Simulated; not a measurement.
# Calculated field gradients at the nuclei for YPO4

The cell is an entry of the Crystallography Open Database (COD), its atoms then relaxed with PBE in this cell.

```
Y P O
1.0
    -3.44085    3.44085    3.00885
     3.44085   -3.44085    3.00885
     3.44085    3.44085   -3.00885
Y P O
2 2 8
Direct
  0.75000 0.25000 0.50000
  0.00000 0.00000 0.00000
  0.50000 0.50000 0.00000
  0.25000 0.75000 0.50000
  0.51535 0.33938 0.17597
  0.08938 0.41341 0.32403
  0.16341 0.33938 0.82403
  0.08938 0.76535 0.67597
  0.23465 0.91062 0.32403
  0.66062 0.48465 0.82403
  0.58659 0.91062 0.67597
  0.66062 0.83659 0.17597
```

Sites (sets of like atoms) are named by element and the number of their first atom in this list.

All values are calculated (DFT, PBE, plane waves and PAW (field gradients read without the response of the frozen cores, which leaves them typically 4 to 6 % off), scalar-relativistic, 420 eV cutoff, Γ-centred 5×5×5 k-points, Fermi–Dirac smearing 0.02 eV), not measured.

C_Q = eQV_zz/h, which is 24.18 MHz for Q = 1 b and V_zz = 10²¹ V/m²; η = (V_xx − V_yy)/V_zz. Directions are in the Cartesian axes of the cell vectors above, for the atom listed; none is given where the gradient is under 0.02 or η is above 0.95.

| site | first atom | first shell | V_zz (10²¹ V/m²) | η | direction of V_zz (x, y, z) |
| --- | --- | --- | --- | --- | --- |
| Y | 1 | 8 O at 2.29–2.37 Å | -2.29 | 0.00 | 0.00 0.00 1.00 |
| P | 3 | 4 O at 1.55 Å | -0.87 | 0.00 | 0.00 0.00 1.00 |
| O | 5 | 1 P at 1.55 Å, 2 Y at 2.29–2.37 Å | 9.35 | 0.17 | 0.00 0.74 -0.67 |

An axis of threefold or higher order runs through Y and P, so V_zz lies along it and η is zero. At O V_zz points along its shortest bond, to P (within 4°).

At this cell the principal stresses reach 5 GPa in size with PBE, which can matter for small gradients. Without spin–orbit coupling (the program notes it for Y) the gradients can shift by some per cent, and by up to a factor of two, as the program warns.

Hardware: 1 thread of Arm Neoverse V2 (aarch64; 32 cores open to the job, memory cap 2.5 GiB, no GPU), a shared host with a load of 0.7 a core. Wall time 12 s, CPU time 12 s, peak memory 0.49 GiB.
